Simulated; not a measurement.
The elements of this relaxed trial crystal are hidden behind letters.

```
lattice vectors (Å)
   4.9368    0.0000    0.0000
   0.0000    4.5084    0.0000
  -0.8715    0.0000    8.3633
fractional positions
X 0.0000 0.3440 0.2500
X 0.0000 0.6560 0.7500
Z 0.7600 0.1650 0.6586
Z 0.7600 0.8350 0.1586
Z 0.5000 0.3049 0.2500
Z 0.5000 0.6951 0.7500
Z 0.2291 0.3386 0.5306
Z 0.2291 0.6614 0.0306
Z 0.2400 0.8350 0.3414
Z 0.2400 0.1650 0.8414
Z 0.7709 0.6614 0.4694
Z 0.7709 0.3386 0.9694
```

Level of theory: DFT PBE, scalar-relativistic, plane waves, PAW. Cutoff 420 eV, Γ-centred 8×8×6 mesh (12-atom cell), Gaussian smearing of 0.10 eV, no spin polarisation.

```
Space group                               : P2/c (No. 13)
Conventional cell                         : a = 4.937 Å, b = 4.508 Å, c = 8.409 Å, β = 95.9°
Volume per atom                           : 15.51 Å³
Density                                   : 3.39 g/cm³
Energy over the elements                  : −0.09 eV/atom
Gap on the 8×8×6 mesh of the 12-atom cell : 0 eV (a metal)
```

Energies are uncorrected and count from the elements' standard states at the same level.

Problem. X is a d-block element of period 4 and Z is a p-block element of period 3. Which elements are they?

Solution. X = Mn, Z = Al, so the formula is MnAl5. Density times volume gives a mean mass of 3.39 × 15.51/1.6605 = 31.7 u per atom, and this set has 31.6 u. Among the elements that the hints allow, noble gases aside, only these give it. Mn is surrounded by 10 Al at 2.47–2.68 Å; Al on a site of symmetry 1 is surrounded by 2 Mn at 2.59–2.66 Å, 8 Al at 2.63–2.86 Å and 1 Al at 3.13 Å; Al on a site of symmetry 2 is surrounded by 2 Mn at 2.47 Å and 8 Al at 2.63–2.86 Å; 1 more site not described.

Trial moments died out on the coarse mesh, so the last step has no spin; another magnetic start might hold. A later test with randomly moved atoms came back to the same energy, though modes that don't fit the test's cell weren't probed.

Wall-clock times with 12 atoms in the input, where recorded: PBE single point (2 runs), 1.9 to 8.5 s each; PBE cell relaxation, 29 s. They ran on 4 threads of Arm Neoverse V2. Launch command: `dft run input.yaml --threads 4 --pin off --max-ram 8192MiB --backend cpu --events-out ev --progress --plain --runs-dir out`. Each time covers all that its run computed. The hosts were shared, so the times are rough. The program was a development build.
